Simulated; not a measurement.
Relaxed sheet of ZrIBr (a trial structure of the 1H type):

```
Zr Br I
1.0
     3.65247    0.00000    0.00000
    -1.82624    3.16313    0.00000
     0.00000    0.00000   32.00000
Zr Br I
1 1 1
Direct
  0.00000 0.00000 0.50204
  0.33333 0.66667 0.55800
  0.33333 0.66667 0.43996
```

All numbers below come from DFT PBE+D3(BJ), scalar-relativistic, plane waves, PAW. Plane waves to 420 eV, a k mesh through Γ of 9×9×1 on the computed 3-atom cell and Gaussian smearing (0.02 eV); no spin polarisation. No periodic images along c.

Atoms relax at each strain; stress is positive in compression. Unstrained: gap 0.82 eV, thickness 3.777 Å.

Under biaxial strain:

```csv
strain (%),ΔE (meV/cell),σxx (N/m),σyy (N/m),gap,thickness (Å)
-4,106.3,4.05,4.05,0.62 eV,3.899
-2,25.2,1.83,1.83,0.71 eV,3.838
+2,22.8,-1.52,-1.52,0.89 eV,3.720
+4,?,?,?,?,?
+7,249.0,-4.28,-4.28,1.08 eV,3.590
```

Q: Fill in the missing row.

A: ΔE (meV/cell): 86.8, σxx (N/m): -2.77, σyy (N/m): -2.77, gap: 0.98 eV, thickness (Å): 3.664.

Spin-orbit coupling is left out, which matters for the bands of heavy elements. An odd mesh misses points on the zone edge, so a gap read on it can be too wide. Gaps are read on the k points sampled, so a band crossing between them can be missed.

Wall-clock times with 3 atoms in the input, where recorded: PBE+D3(BJ) cell relaxation, 43 s; PBE+D3(BJ) relaxation (5 runs), 41 to 61 s each. They ran on one thread (processor not recorded). Each time covers all that its run computed. The program was a development build.
